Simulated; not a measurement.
**How long does this run take?**

```yaml
crystal:
  lattice:
    - [-4.7777171481, 4.7777171481, 2.4335565515]
    - [4.7777171481, -4.7777171481, 2.4335565515]
    - [4.7777171481, 4.7777171481, -2.4335565515]
  atoms:
    - { symbol: Si, position: [0.75, 0.75, 0.0] }
    - { symbol: Si, position: [0.25, 0.25, 0.0] }
    - { symbol: Si, position: [0.1673891741, 0.6673891741, 0.8347783482] }
    - { symbol: Si, position: [0.6673891741, 0.8326108259, 0.5] }
    - { symbol: Si, position: [0.8326108259, 0.3326108259, 0.1652216518] }
    - { symbol: Si, position: [0.3326108259, 0.1673891741, 0.5] }
    - { symbol: Mo, position: [0.25, 0.75, 0.5] }
    - { symbol: Mo, position: [0.75, 0.25, 0.5] }
    - { symbol: Mo, position: [0.7240417369, 0.5766542782, 0.3006960151] }
    - { symbol: Mo, position: [0.5766542782, 0.2759582631, 0.8526125413] }
    - { symbol: Mo, position: [0.2759582631, 0.4233457218, 0.6993039849] }
    - { symbol: Mo, position: [0.4233457218, 0.7240417369, 0.1473874587] }
    - { symbol: Mo, position: [0.7759582631, 0.0766542782, 0.8526125413] }
    - { symbol: Mo, position: [0.9233457218, 0.7759582631, 0.6993039849] }
    - { symbol: Mo, position: [0.2240417369, 0.9233457218, 0.1473874587] }
    - { symbol: Mo, position: [0.0766542782, 0.2240417369, 0.3006960151] }
kpoints:
  mp_grid: { grid: [8, 8, 8] }
scf:
  occupations: { method: fermi_dirac, width: 0.05 }
hamiltonian:
  xc: pbe
  pseudopotentials: { kind: paw }
output:
  forces: true
  stress: true
  populations: true
  efg: { quadrupole_moments_barn: { Mo: -0.022 }, contact_densities: true }
relax:
  f_tol: 0.02
  max_steps: 60
```

```sh
dft run input.yaml --threads 4 --pin off --max-ram 8192MiB --backend cpu --events-out ev --progress --plain --runs-dir out
```

It runs on 4 threads of Intel Xeon Platinum 8375C CPU @ 2.90GHz (Ice Lake) (x86_64; 16 cores open to the job, memory cap 8.0 GiB, no GPU), a shared host with a load of 0.3 a core.

Q: How much time and memory should be set aside?

A: About 31 s of wall time (1.9 min of CPU time) and 1.6 GiB. The run holds 164 valence electrons in 99 bands, about 4313 plane waves a k-point and 59 irreducible k-points, and took 12 SCF iterations, over 2 ionic steps. Times on a shared host vary by tens of per cent.
